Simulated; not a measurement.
This guess for AlIn2Sb3 is about to be relaxed.

```
Al In Sb
1.0
     4.19784    0.00000    0.00000
    -2.09892    3.63543    0.00000
     0.00000    0.00000   10.28256
Al In Sb
1 2 3
Direct
  0.33333 0.66667 0.66667
  0.00000 0.00000 0.00000
  0.66667 0.33333 0.33333
  0.00000 0.00000 0.75000
  0.33333 0.66667 0.41667
  0.66667 0.33333 0.08333
```

Computed with DFT PBE, scalar-relativistic, plane waves, PAW. Cutoff 420 eV, Gaussian smearing, Γ-centred meshes. Cell and atoms relax first on a coarse mesh and then on a finer one. In between, the cell is made exact in the group found at 0.06 Å. In metals the finer mesh still leaves noise of several meV/atom or more. The steps can't lower the symmetry of their start. No spin polarisation.

A guess keeps its type if space group and coordination stay and the shape of the cell changes little (axis ratios within about 15 %, angles within 6°); the volume may change.

Q: Does this structure survive the relaxation?

A: It keeps its type. The symmetry stays P3m1 (No. 156). The volume per atom grows by 31.1 %, from 26.2 to 34.3 Å³. The shortest distance goes from 2.57 Å (Al–Sb and In–Sb) to 2.69 Å (Al–Sb). The ratio c/a of the conventional cell changes by a factor of 1.00. Counting neighbours within 15 % of an atom's shortest distance, the start has Al 4, In 4, Sb 4 and the end Al 4, In 4, Sb 4.

Formation energies are uncorrected and refer to the elements' standard structures at the same level.

Q: At what energy does it end?

A: −0.13 eV/atom. It lies below the elements, which doesn't yet make it stable against other compounds or structures.

The last run used a 12×12×4 mesh (in the run's order of axes) for its 6-atom cell and Gaussian smearing of 0.10 eV. These runs have no spin–orbit coupling, which can matter for Sb. A structure relaxed within its symmetry needn't be a true minimum.

Wall time of the runs with 6 atoms in the input, where recorded: PBE single point, 9.8 s; PBE cell relaxation (2 runs), 74 s to 4.3 min each. They ran on one thread of Intel Xeon Platinum 8259CL (Skylake/Cascade Lake). Launch command: `dft run input.yaml --threads 1 --pin off --max-ram 2560MiB --backend cpu --events-out ev --progress --plain --runs-dir out`. Each time covers all that its run computed. The hosts were shared, and the program was a development build.
